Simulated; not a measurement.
Level of theory: DFT PBE, scalar-relativistic, plane waves, PAW. Settings: cutoff 420 eV, Γ-centred meshes spaced at most about 0.3 Å⁻¹, and about 0.25 Å⁻¹ or finer for metals (2π included), Gaussian smearing. No spin polarisation.

These are static total energies at zero pressure.

Two forms of Ca₂Al₃O₃ were relaxed alike.

A.

```
CELL_PARAMETERS angstrom
3.74296 0.00000 0.00000
0.00000 3.74296 0.00000
0.00000 0.00000 17.13751
ATOMIC_POSITIONS crystal
Ca 0.50000 0.00000 0.57276
Ca 0.00000 0.50000 0.23047
Ca 0.00000 0.50000 0.42724
Ca 0.50000 0.00000 0.76953
Al 0.00000 0.00000 0.00000
Al 0.00000 0.50000 0.88591
Al 0.50000 0.50000 0.00000
Al 0.50000 0.00000 0.11409
Al 0.50000 0.00000 0.33526
Al 0.00000 0.50000 0.66474
O 0.50000 0.00000 0.44098
O 0.50000 0.50000 0.31675
O 0.00000 0.00000 0.31675
O 0.00000 0.50000 0.55902
O 0.50000 0.50000 0.68325
O 0.00000 0.00000 0.68325
```

B.

```
CELL_PARAMETERS angstrom
3.16009 0.00000 0.00000
-1.58004 2.73672 0.00000
0.00000 0.00000 12.81696
ATOMIC_POSITIONS crystal
Ca 0.33333 0.66667 0.11177
Ca 0.66667 0.33333 0.88823
Al 0.33333 0.66667 0.33919
Al 0.66667 0.33333 0.66082
Al 0.00000 0.00000 0.50000
O 0.66667 0.33333 0.23637
O 0.33333 0.66667 0.76363
O 0.00000 0.00000 0.00000
```

Question: Which is lower in energy, and by how much?

Answer: A is lower, by 0.40 eV/atom. A has space group P4/nmm (No. 129), 15.0 Å³/atom and no gap on its mesh; B has space group P-3m1 (No. 164), 13.9 Å³/atom and no gap. Counting O atoms around Al and Ca (those within 1.25 times the shortest such distance or 1.15 times the sum of covalent radii, 1.27 where that leaves under three; a plus sign parts nearer from farther groups; the shortest distance is added where it exceeds 1.18 times the sum of covalent radii; a slash parts the counts of unlike sites), A has Ca 4/1+8, Al 4 from 3.9 Å/5/2+8+8 from 5.4 Å and B has Ca 6, Al 3 from 2.3 Å/6 from 3.8 Å. The lower one is the more open, so pressure narrows the difference. Both come from invented guesses.

In P-3m1 an odd number of electrons in the primitive cell allows no gap without spin; a larger cell or a magnetic state could open one. A magnetic state wasn't ruled out in cells without spin, among them P4/nmm, P-3m1. Cells relaxed within their symmetry can be saddle points.
